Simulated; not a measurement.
Input

```yaml
crystal:
  lattice:
    - [0.0, 2.7475465006, 2.7475465006]
    - [2.7475465006, 0.0, 2.7475465006]
    - [2.7475465006, 2.7475465006, 0.0]
  atoms:
    - { symbol: Si, position: [0.5, 0.5, 0.5] }
    - { symbol: Si, position: [0.75, 0.75, 0.75] }
hamiltonian:
  xc: revpbe0
  pseudopotentials:
    kind: paw
    paw:
      Si: "pseudopotentials/Si.paw"
basis:
  ecutwfc: 420
  fft_grid_basis: typed
kpoints:
  mp_grid: { grid: [5, 5, 5], shift: [0, 0, 0] }
magnetization:
  spin_polarized: false
scf:
  occupations: { method: fermi_dirac, width: 0.1 }
```

and its output:

```
Engine: dft, x86_64-unknown-linux-gnu
Pseudopotentials: kind: paw
Pseudopotential: Si, paw, valence charge 4, recommended cutoff 420 eV (normal) 
Functional definition: revPBE0
  parameter a = 0.25
  parameter kappa = 1.245
  parameter beta = 0.06672455060314922
  exchange = (1 - a)*pbe_x(kappa = kappa, mu = beta*pi^2/3) + a*exact_x
  correlation = pbe_c(beta = beta)
Crystal: 2 atoms, lattice volume = 41.483 Å³
Basis set: ecut = 420 eV, 869 PW (Γ)
Bands: 8, of which v1, the nominal top of the filled ones, is band 4 counted from 1 (3 counted from 0)
Symmetry: 48 space group operations
Space group: Fd-3m (ITA 227), of the structure as read, at distance tolerance 3.5e-5 Å
k-points: 10 of 125
Non-local potential: Si, projectors of the file, l = 0: 2, l = 1: 2, l = 2: 2
PAW form: soft (Blöchl's): semilocal exchange-correlation on the pseudo side does not see the compensation charge
PAW frozen core: Si, regenerated for the run's functional, and the local potential with it (the file was generated under x = pbe(κ = 0.804, μ = 0.2195149727645171), c = pbe(β = 0.06672455060314922))
PAW one-centre angular grid: Si, 110 points (default); XC on 64 Gauss nodes
Initial density: superposition of atomic densities (neutral atoms: chi_scale 0, normalization atom), corrected by the library's trained network
Initial wavefunctions: pseudopotential atomic-orbital guess
Functional: x = revpbe(κ = 1.245, μ = 0.2195149727645171), c = pbe(β = 0.06672455060314922), warm-up for x = 0.75 revpbe(κ = 1.245, μ = 0.2195149727645171) + 0.25 exact, c = pbe(β = 0.06672455060314922)
SCF iter   1: F=—  HF=-1276.004715 eV  |F-HF|=—  |Δ(HF+E_count)|=         —  Δρ=1.37e-3  dr2=5.20e-4  ethr=1.77e-3  ⟨swp⟩=7.2  Hψ=399  notcnv=0
SCF iter   2: F=—  HF=-1276.004909 eV  |F-HF|=—  |Δ(HF+E_count)|=   1.93e-4  Δρ=6.50e-4  dr2=9.90e-5  ethr=6.49e-6  ⟨swp⟩=3.2  Hψ=159  notcnv=0  defer=1
iter 3 solved again at ethr=3.04e-8 eV; its pass at ethr=1.24e-6 eV (dr2=2.43e-6 eV) is discarded
SCF iter   3: F=-1276.005019 eV  HF=-1276.005014 eV  |F-HF|=5.31e-6  |Δ(HF+E_count)|=   1.05e-4  Δρ=8.58e-5  dr2=2.42e-6  ethr=3.04e-8  ⟨swp⟩=2.9  Hψ=293  notcnv=0
SCF 1 stopped early in 3 iterations: F = -1276.005019 eV  dr2 = 2.42e-6
Initial density: handed on by an earlier stage of this run
Initial wavefunctions: those handed on with the density
Functional: x = 0.75 revpbe(κ = 1.245, μ = 0.2195149727645171) + 0.25 exact, c = pbe(β = 0.06672455060314922)
Frozen-core exchange: fock
SCF iter   1: F=—  HF=-1276.210227 eV  |F-HF|=—  |Δ(HF+E_count)|=         —  Δρ=2.78e-3  dr2=2.43e-3  ethr=3.02e-7  ⟨swp⟩=8.7  Hψ=470  notcnv=0
SCF iter   2: F=—  HF=-1276.209366 eV  |F-HF|=—  |Δ(HF+E_count)|=   8.62e-4  Δρ=1.29e-3  dr2=1.12e-3  ethr=3.02e-7  ⟨swp⟩=4.0  Hψ=182  notcnv=0
SCF iter   3: F=—  HF=-1276.213558 eV  |F-HF|=—  |Δ(HF+E_count)|=   4.19e-3  Δρ=5.57e-4  dr2=1.20e-4  ethr=3.02e-7  ⟨swp⟩=4.7  Hψ=207  notcnv=0
SCF iter   4: F=—  HF=-1276.213529 eV  |F-HF|=—  |Δ(HF+E_count)|=   2.90e-5  Δρ=5.77e-5  dr2=2.23e-5  ethr=3.02e-7  ⟨swp⟩=3.0  Hψ=140  notcnv=0
SCF iter   5: F=—  HF=-1276.213661 eV  |F-HF|=—  |Δ(HF+E_count)|=   1.32e-4  Δρ=1.10e-4  dr2=5.17e-6  ethr=9.20e-9  ⟨swp⟩=4.7  Hψ=264  notcnv=0
SCF iter   6: F=-1276.213659 eV  HF=-1276.213659 eV  |F-HF|=1.16e-9  |Δ(HF+E_count)|=   1.53e-6  Δρ=2.84e-6  dr2=8.71e-7  ethr=9.20e-9  ⟨swp⟩=3.0  Hψ=162  notcnv=0
SCF 2 stopped early in 6 iterations: F = -1276.213659 eV  dr2 = 8.71e-7
hybrid outer 1: dexx = +5.183e-3 eV, tail = 3.33e-6 eV
Frozen-core exchange: fock
SCF iter   1: F=—  HF=-1276.213658 eV  |F-HF|=—  |Δ(HF+E_count)|=         —  Δρ=2.03e-5  dr2=1.64e-7  ethr=2.08e-7  ⟨swp⟩=4.7  Hψ=210  notcnv=0
iter 2 solved again at ethr=7.95e-11 eV; its pass at ethr=1.73e-9 eV (dr2=6.36e-9 eV) is discarded
SCF iter   2: F=-1276.213658 eV  HF=-1276.213658 eV  |F-HF|=1.43e-9  |Δ(HF+E_count)|=   7.34e-9  Δρ=7.71e-6  dr2=2.85e-8  ethr=7.95e-11  ⟨swp⟩=2.2  Hψ=291  notcnv=0
SCF 3 converged in 2 iterations: F = -1276.213658 eV  dr2 = 2.85e-8
hybrid outer 2: dexx = +1.344e-7 eV, tail = 5.89e-8 eV, Δε = 7.90e-4 eV (about 1.19e-4 eV left of the loop's levels)
hybrid SCF converged: 2 outer / 8 inner (+3 warm-up), last move |dexx| = 1.34e-7 eV, tail = 5.89e-8 eV
Stability not checked: this state was not tested for a lower state beside it, because the functional holds exact exchange (a hybrid, or Hartree-Fock), whose exchange loop this test does not read (fock_operator; see scf.lower_state_search)
Free energy (F): -1276.213658 eV
Frozen-core exchange: fock
Harris-Foulkes:  -1276.213658 eV  (|F-HF|=1.43e-9)
Internal energy: -1276.213647 eV  (E = F + TS)
E sigma→0 (E₀):  -1276.213652 eV
Entropy (-TS):   -0.000010 eV (-0.005 meV/atom)
Fermi energy:    6.157471 eV
--- Per-component energies (eV) ---
  E_band       = -2.263047
  E_kinetic    = 80.001150
  E_local      = -55.351014  (includes V_loc(G=0)·N_el)
  E_nonlocal   = 49.445070
  E_hartree    = 15.474191
  E_xc         = -85.298391
  E_vxc        = -72.389492  (∫ρ·V_xc dr)
  E_exx        = -14.320776  (= α·E_x^exact, valence–valence)
  E_paw        = -1040.166429  (= ΣΔE_a)
  E_vpaw       = -6.275890  (= ΣTr[D̂ρ^β])
  E_aug_tail   = 0.000013  (compensation charges beyond the density's cutoff)
  E_ewald      = -225.853814
  E_core_change = -0.143648  (= ΣΔE_core)
  E_smearing   = -0.000010  (= −TS)
  E_closure    = 0.000000  (closes the sum)
  Σ components = -1276.213658   (vs F -1276.213658, Δ=0.00e0)
--- Band table (eV; the first three rows and the last of 10) ---
  k-point 0: bands = ["-7.8736", "5.2374", "5.2374", "5.2374", "9.2195", "9.2195"]
  k-point 1: bands = ["-7.3168", "1.9842", "4.6338", "4.6338", "8.7970", "10.0661"]
  k-point 2: bands = ["-5.8528", "-1.6226", "4.0171", "4.0171", "8.1518", "10.1584"]
  k-point 9: bands = ["-4.4731", "-2.0119", "0.9989", "2.0750", "10.0937", "10.4873"]
  guard bands above this table: 2 of the run's 8 bands. The solve was not asked for them (output.publish_guard_bands: true or output.eigenvalues: true publishes all)
```

Timing: the run behind this (2 atoms in its input) took 1.5 s on 4 threads (processor not recorded). The program was a development build.
